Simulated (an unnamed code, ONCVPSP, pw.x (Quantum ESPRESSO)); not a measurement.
**tungsten (W): does the ONCV potential hold in the solid?**

ONCVPSP 4.0.1 input, shortened (lines: element, Z, core and valence counts, functional; n l f; lmax; l rc ep ncon nbas qcut; lloc lpopt rc5 dvloc0; l nproj debl; icmod fcfact rcfact), PBEsol, scalar-relativistic:

```
  W 74.00   10    5  -116133      upf
    1    0    2.00
    2    0    2.00
    2    1    6.00
    3    0    2.00
    3    1    6.00
    3    2   10.00
    4    0    2.00
    4    1    6.00
    4    2   10.00
    4    3   14.00
    5    0    2.00
    5    1    6.00
    5    2    4.00
    6    0    1.75
    6    1    0.25
    3
    0    2.00    0.00    4    7    7.00
    1    2.25    0.00    3    6    7.80
    2    1.60    0.00    3    6    6.40
    3    1.85    0.05    3    6    5.40
    4    5    1.05    2.00
    0    2    0.70
    1    2    2.80
    2    1    2.90
    3    2    1.30
    1    0.15    0.00
```

Atomic tests: cutoffs needed: 14 Ha and 18 Ha (the cutoffs (Ha) at which the residual kinetic energy of the hardest occupied pseudo-wave falls to 1 and 0.1 mHa per electron) The cutoffs count occupied waves only; projector 2 of the f channel, the hardest unoccupied one, needs 78 Ha at the loose tolerance.; ghost test: no bound ghost flagged; GHOST(+) flagged for s at 51.7 eV; largest excitation error: -176 meV (all-electron minus pseudo) for 5s2 5p5 5d4 6s2 6p0, out of 4 test configurations.

Crystal test: diamond W in pw.x 7.5, no spin, 8³ k-points, Fermi–Dirac smearing 0.01 Ry, cutoffs 50/200 Ry. The reference is all-electron LAPW (unnamed code) with the same functional, mesh and smearing; V0 and B0 come from Birch–Murnaghan fits to the pressures at five volumes. Errors are pseudo minus all-electron; Δ is the rms difference of the E(V) curves that follow from these fits, minima aligned, over ±6 % about the mean V0. Mesh and smearing are coarse, so the numbers serve the comparison and aren't converged zero-temperature values; the lattice is a test structure that the element need not adopt.

```tsv
V (Å³/atom)	P all-electron (GPa)	P pseudo (GPa)
22.719	7.14	6.89
23.317	3.29	3.05
23.915	-0.12	-0.35
24.513	-3.15	-3.37
25.111	-5.84	-6.04
```

All-electron: a0 = 5.760 Å (V0 = 23.89 Å³/atom), B0 = 129.0 GPa.

Pseudopotential: mean pressure error (GPa): -0.22; a0 (Å): 5.757; a0 error (%): -0.06; B0 error (%): +0.2; Δ (meV/atom): 1.2.

Question: At the middle volume, how do free energy and pressure move when the wave cutoff is lowered (ecutrho kept at four times it)?

Answer:

| cutoff (Ry) | shift of F (meV/atom) | shift of P (GPa) |
| --- | --- | --- |
| 22 | +1348.0 | -40.49 |
| 30 | +107.0 | -4.80 |
| 40 | +3.5 | -0.07 |

Input at the middle volume:

```
&control
  calculation='scf', prefix='x', pseudo_dir='./', outdir='./tmp', tstress=.true., disk_io='none'
/
&system
  ibrav=0, nat=2, ntyp=1, ecutwfc=50, ecutrho=200, nbnd=23,
  occupations='smearing', smearing='fd', degauss=0.01
/
&electrons
  conv_thr=1e-09, mixing_beta=0.4, electron_maxstep=70
/
ATOMIC_SPECIES
W 1.0 W.UPF
CELL_PARAMETERS angstrom
  0.00000000 2.88108980 2.88108980
  2.88108980 0.00000000 2.88108980
  2.88108980 2.88108980 0.00000000
ATOMIC_POSITIONS crystal
W 0.0000 0.0000 0.0000
W 0.2500 0.2500 0.2500
K_POINTS automatic
8 8 8 0 0 0
```

```bash
pw.x < W.scf.in > W.scf.out
```

Lines of the output:

```
Message from routine setup:
     using ibrav=0 with symmetry is DISCOURAGED, use correct ibrav instead
     lattice parameter (alat)  =       7.6996  a.u.
     unit-cell volume          =     322.7728 (a.u.)^3
     number of electrons       =        28.00
     number of Kohn-Sham states=           23
     kinetic-energy cutoff     =      50.0000  Ry
     charge density cutoff     =     200.0000  Ry
     scf convergence threshold =      1.0E-09
     Exchange-correlation= PBESOL
     number of k points=    29  Fermi-Dirac smearing, width (Ry)=  0.0100
     iteration #  1     ecut=    50.00 Ry     beta= 0.40
     total energy              =    -290.96784489 Ry
     estimated scf accuracy    <       0.06953215 Ry
     iteration #  2     ecut=    50.00 Ry     beta= 0.40
     total energy              =    -290.96456086 Ry
     estimated scf accuracy    <       0.01579301 Ry
     iteration #  3     ecut=    50.00 Ry     beta= 0.40
     total energy              =    -290.96542081 Ry
     estimated scf accuracy    <       0.00055978 Ry
     iteration #  4     ecut=    50.00 Ry     beta= 0.40
     c_bands:  1 eigenvalues not converged
     total energy              =    -290.96549609 Ry
     estimated scf accuracy    <       0.00003972 Ry
     iteration #  5     ecut=    50.00 Ry     beta= 0.40
     total energy              =    -290.96551864 Ry
     estimated scf accuracy    <       0.00000385 Ry
     iteration #  6     ecut=    50.00 Ry     beta= 0.40
     total energy              =    -290.96552028 Ry
     estimated scf accuracy    <       0.00000024 Ry
     iteration #  7     ecut=    50.00 Ry     beta= 0.40
     total energy              =    -290.96552039 Ry
     estimated scf accuracy    <       0.00000015 Ry
     iteration #  8     ecut=    50.00 Ry     beta= 0.40
     the Fermi energy is    12.6170 ev
!    total energy              =    -290.96552042 Ry
     estimated scf accuracy    <          5.2E-10 Ry
     smearing contrib. (-TS)   =      -0.01246019 Ry
     The total energy is F=E-TS. E is the sum of the following terms:
     one-electron contribution =    -108.07916856 Ry
     hartree contribution      =      61.07807263 Ry
     xc contribution           =     -50.02816854 Ry
     ewald contribution        =    -193.92379577 Ry
     convergence has been achieved in   8 iterations
          total   stress  (Ry/bohr**3)                   (kbar)     P=       -3.48
     Message from routine punch:
     Nothing written, as per user request (disk_io='none')
```

The run at the middle volume (29 k-points, 8 iterations) took about 14 s on one core of a shared host (Intel(R) Xeon(R) 6975P-C, 192 threads, 1512 GiB, load 103).
